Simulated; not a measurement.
# CuCl2: the cost of one run

Computed with an electronic-structure code (DFT PBE+D3(BJ), scalar-relativistic, plane waves, PAW, unless a step's input says otherwise).

1 further run of the same task is left out (set aside as unsound or not needed).

## Step 1: Starting point

It takes space group C2/m (No. 12, monoclinic). The conventional cell has a = 6.870 Å, b = 3.316 Å, c = 6.574 Å, α = 90.00°, β = 119.48°, γ = 90.00°. Cu (site symmetry 2/m) is surrounded by 4 Cl at 2.28 Å. Around Cl (site symmetry m) lie 2 Cu at 2.28 Å.

As a file:

```
Cu Cl
1.0
     3.43510   -1.65803    0.00492
     3.43510    1.65803    0.00492
    -3.24362    0.00000    5.71758
Cu Cl
1 2
Cartesian
  0.0000 0.0000 0.0000
  4.2064 0.0000 1.3716
  -0.5798 0.0000 4.3558
```

This cell was relaxed beforehand with the same method: volume 21.73 Å³/atom, gap on the mesh 0.09 eV, site moments up to 0.5 μB.

## Step 2: Relaxing with LDA

The input, input.yaml:

```yaml
crystal:
  lattice:
    - [3.4351039264, -1.6580312768, 0.0049194944]
    - [3.4351039264, 1.6580312768, 0.0049194944]
    - [-3.2436202363, 0.0, 5.7175807708]
  atoms:
    - { symbol: Cu, position: [0.0, 0.0, 0.0], spin: 0.57 }
    - { symbol: Cl, position: [0.7249296238, 0.7249296238, 0.2386416551], spin: 0.21 }
    - { symbol: Cl, position: [0.2750703762, 0.2750703762, 0.7613583449], spin: 0.21 }
basis:
  ecutwfc: 420
kpoints:
  mp_grid: { grid: [12, 12, 6] }
hamiltonian:
  xc: lda
scf:
  occupations: { method: gaussian, width: 0.01 }
output:
  forces: true
  stress: true
  eigenvalues: true
  populations: true
magnetization:
  spin_polarized: true
relax:
  adjacent_minimum: "off"
  f_tol: 0.005
  max_steps: 50
  cell: { stress_tol: 0.05 }
```

**Question.** How long does this run take on 1 thread of an x86-64 CPU, shared host, and how much memory does it need?

About 4.5 min, with a peak of 0.79 GiB.
